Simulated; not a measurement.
The calculation used DFT PBE, scalar-relativistic, plane waves, PAW, and for the lanthanide a 4f-in-core norm-conserving potential. Settings: cutoff 690 eV, Γ-centred meshes spaced at most about 0.3 Å⁻¹, and about 0.25 Å⁻¹ or finer for metals (2π included), Gaussian smearing. No spin polarisation.

Temperature and zero-point effects are left out.

Task: Order these relaxed structures of Sm2I by energy, lowest first, with the energy over the lowest of them.
A. Space group R-3m (No. 166), trigonal, a = 3.837 Å, c = 23.511 Å. Around Sm lie 3 I at 3.36 Å, 3 Sm at 3.56 Å and 6 Sm at 3.84 Å; I has 6 Sm at 3.36 Å and 6 I at 3.84 Å.
B. Space group P6/mmm (No. 191), hexagonal, a = 5.620 Å, c = 3.508 Å. Around Sm lie 3 Sm at 3.24 Å, 2 Sm at 3.51 Å and 6 I at 3.69 Å; I is surrounded by 2 I at 3.51 Å and 12 Sm at 3.69 Å.
C. Space group Fm-3m (No. 225), cubic, a = 7.345 Å. Sm is surrounded by 4 I at 3.18 Å and 6 Sm at 3.67 Å; I is surrounded by 8 Sm at 3.18 Å.

Result: A (0 meV/atom), C (418 meV/atom), B (748 meV/atom). Forms: A anti-cadmium chloride type, R-3m; C anti-fluorite type, Fm-3m; B P6/mmm. Counting I atoms around Sm (those within 1.25 times the shortest such distance or 1.15 times the sum of covalent radii, 1.27 where that leaves under three): A has Sm 3; C has Sm 4; B has Sm 6. All come from invented guesses. The lowest form computed isn't among them: it has the anti-cadmium iodide type, space group P-3m1 (No. 164), 33.8 Å³/atom and lies 6 meV/atom below the best shown.

Spin–orbit coupling, which can matter for I, is left out. In R-3m, Fm-3m, P6/mmm an odd number of valence electrons (the lanthanide is held trivalent, its 4f shell in the core) allows no gap without spin; another valence of the lanthanide, a larger cell or a magnetic state could open one. Cells relaxed within their symmetry can be saddle points. Some candidate types were left out of the draw beforehand, so a known form may be missing.

The lanthanide is trivalent by construction, without f bands, f moments or other valences.
